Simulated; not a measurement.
# CdI2: the cell at several levels of theory

The task here is to estimate one member of a computed series from the others.

The runs shown are made with an electronic-structure code. PAW datasets, plane waves, zero pressure. These are computed values for a spin-unpolarised cell that may be hypothetical; none is a measurement.

## Starting point

In-plane lattice: a = 4.167 Å, b = 4.167 Å, γ = 120.0°; thickness between the outer nuclei 3.39 Å. Around Cd lie 6 I at 2.94 Å; around I lie 3 Cd at 2.94 Å.

Coordinates:

```xyz
3
Lattice="4.1673 0.0000 0.0000 -2.0836 3.6090 0.0000 0.0000 0.0000 18.0000" Properties=species:S:1:pos:R:3 pbc="T T F"
Cd    0.0000    0.0000    9.0000
I     0.0000    2.4060   10.6933
I     2.0836    1.2030    7.3067
```
Two periodic directions, a and b.

Set-up of the first run:

Contents of input.yaml:

```yaml
crystal:
  lattice:
    - [4.16725838, 0.0, 0.0]
    - [-2.08362919, 3.6089516212, 0.0]
    - [0.0, 0.0, 18.0]
  atoms:
    - { symbol: Cd, position: [0.0, 0.0, 0.5] }
    - { symbol: I, position: [0.3333333333, 0.6666666667, 0.5940730863] }
    - { symbol: I, position: [0.6666666667, 0.3333333333, 0.4059269137] }
  periodic: [true, true, false]
kpoints:
  mp_grid: { grid: [6, 6, 1] }
hamiltonian:
  xc: pbe
scf:
  occupations: { method: fermi_dirac, width: 0.02 }
relax:
  f_tol: 0.005
  cell: {}
```

Among the steps run: Relaxing with PBE; r2SCAN: cell and atoms; PBEsol: cell and atoms; LDA: cell and atoms; HSE06: cell and atoms.

One of the session's tables, all rows but one given; the rest of the session is left out.

```
 level  a (Å)  area (Å²/atom)
   PBE  4.329           5.409
r2SCAN  4.290           5.313
PBEsol  4.220           5.142
   LDA      ?               ?
 HSE06  4.294           5.323
```

Q: Estimate the row for LDA from the others.

**Answer.** a (Å): 4.156; area (Å²/atom): 4.986. In the column «a (Å)» it is the lowest.

LDA gives the smallest cell and PBE the largest; they differ by 8.5 % in area, a mean of 4.2 % in length.

Caveats from the session: Warnings in the runs' records: band table not solved further, xc potential rough in thin density, slab cell height set.

Wall times with 3 atoms in the input: LDA relaxation, 18 s; r2SCAN relaxation, 21 s; PBE relaxation, 23 s; PBEsol relaxation, 31 s; HSE06 relaxation, 3 min. They ran on one NVIDIA H100 GPU, with 2 threads of AMD EPYC 7R13 (Zen 3). The times give a sense of scale, and aren't a controlled comparison. The hosts were shared, so the times are rough. The program was a development build.
